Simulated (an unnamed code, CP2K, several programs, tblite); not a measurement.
Energy against volume for KAgBr2, ordered on the rocksalt lattice (R-3m) with 4 atoms a cell, at fixed shape and fractional coordinates, computed by several methods (PBE and r2SCAN, where shown, with plane waves in the unnamed code); the cell shown is that of r2SCAN. With free coordinates or axes held, a curve is too stiff, and on another method's shape its minimum isn't the method's own volume. The symmetry is R-3m (No. 166, trigonal); conventional cell a = 4.371 Å, c = 21.208 Å, 29.25 Å³ an atom. Around K lie 6 Br at 3.24 Å; around Ag lie 6 Br at 2.94 Å; around Br lie 3 Ag at 2.94 Å and 3 K at 3.24 Å. The calculation is spin-unpolarised, and the structure need not be a phase that has been made. Energies count from each curve's lowest point; fits are third-order Birch-Murnaghan.

Space group R-3m:H (No. 166). a = 4.371 Å, b = 4.371 Å, c = 21.208 Å, α = 90.00°, β = 90.00°, γ = 120.00°
```
atom  site  symmetry       x       y       z
   K    3a       -3m  0.0000  0.0000  0.0000
  Ag    3b       -3m  0.3333  0.6667  0.1667
  Br    6c        3m  0.0000  0.0000  0.2377
```

light PBE (260 eV, its own mesh), on the shape of the cell shown:
```tsv
V (Å³/atom)	E (meV/atom)
26.906	36.80
28.075	16.69
29.245	7.79
30.415	0.00
31.585	1.86
32.755	17.51
```
The points scatter about a smooth fit, as a low cutoff and a light mesh can make them, so no fit is quoted.

**Question.** PBE, on the shape of its own relaxed cell, gives
```
V (Å³/atom)  E (meV/atom)
     28.520          8.95
     29.430          2.06
     30.340          0.00
     31.251          1.97
     32.161          7.28
```
What equilibrium volume and bulk modulus follow?

**Answer.** V₀ = 30.32 Å³ an atom and B₀ = 24 GPa.

**Question.** r2SCAN, on the shape of its own relaxed cell, gives

| V (Å³/atom) | E (meV/atom) |
| --- | --- |
| 27.491 | 10.60 |
| 28.368 | 2.52 |
| 29.245 | 0.00 |
| 30.123 | 2.10 |
| 31.000 | 8.04 |

What equilibrium volume and bulk modulus follow?

**Answer.** V₀ = 29.26 Å³ an atom and B₀ = 28 GPa.

PBE/SZV (CP2K), on the shape of the cell shown:
```tsv
V (Å³/atom)	E (meV/atom)
25.736	192.27
27.491	94.95
29.245	37.43
31.000	8.44
32.755	0.00
```
The lowest point is an end point, so the minimum isn't bracketed.

**Question.** GFN2-xTB (tblite), on the shape of the cell shown, as a cluster of 108 atoms at the zone centre, gives

| V (Å³/atom) | E (meV/atom) |
| --- | --- |
| 25.736 | 19.47 |
| 27.491 | 0.00 |
| 29.245 | 1.77 |
| 31.000 | 18.91 |
| 32.755 | 46.99 |

What equilibrium volume and bulk modulus follow?

**Answer.** V₀ = 28.17 Å³ an atom and B₀ = 27 GPa.

Wall time of the runs, where recorded: PBE single point in the unnamed code (11 runs, 4 atoms), 1.1 to 5.2 s each on 2 threads; r2SCAN single point in the unnamed code (5 runs, 4 atoms), 12 to 13 s each on 2 threads. They ran on Arm Neoverse N1. The times give a sense of scale, and aren't a controlled comparison. The hosts were shared, so the times are rough. The unnamed code was a development build.
